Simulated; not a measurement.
SnS2: computed properties

Theory: DFT PBE+D3(BJ), scalar-relativistic, plane waves, PAW.

Plane waves to 420 eV, a k mesh through Γ of 12×12×8 on the computed 3-atom cell and Gaussian smearing (0.10 eV); no spin polarisation.

The structure is relaxed at this level of theory with its symmetry kept, and needn't be the ground state of this composition.

Space group P3m1 (No. 156). a = 3.867 Å, b = 3.867 Å, c = 5.977 Å, α = 90.00°, β = 90.00°, γ = 120.00°
| atom | site | symmetry | x | y | z |
| --- | --- | --- | --- | --- | --- |
| Sn | 1a | 3m. | 0.0000 | 0.0000 | 0.1832 |
| S | 1c | 3m. | 0.6667 | 0.3333 | 0.9620 |
| S | 1a | 3m. | 0.0000 | 0.0000 | 0.5583 |

| Quantity | Value |
| --- | --- |
| Space group | P3m1 (No. 156) |
| Volume per atom | 174.1 bohr³ |
| Kohn–Sham band gap | none (metal) |
| Density of states at the Fermi level | 0.2 states/eV per cell |
| Orbital (Löwdin) character within 0.5 eV of the Fermi level | S 3p 83 %, Sn 5p 8 % |
| Bader charge by site (e) | Sn (1 in the cell) 1.29, S (1 in the cell) -0.66, S (1 in the cell) -0.62 |

The cell was found from a structure generator's guess, not taken from experiment. Löwdin shares on free-atom orbitals overweight diffuse shells.

Wall time of the runs with 3 atoms in the input, where recorded: PBE+D3(BJ) cell relaxation, 85 s; PBE+D3(BJ) single point, 86 s. They ran on one thread of Intel Xeon at 2.7 GHz. Each time covers all that its run computed. The hosts were shared, so the times are rough. The program was a development build.
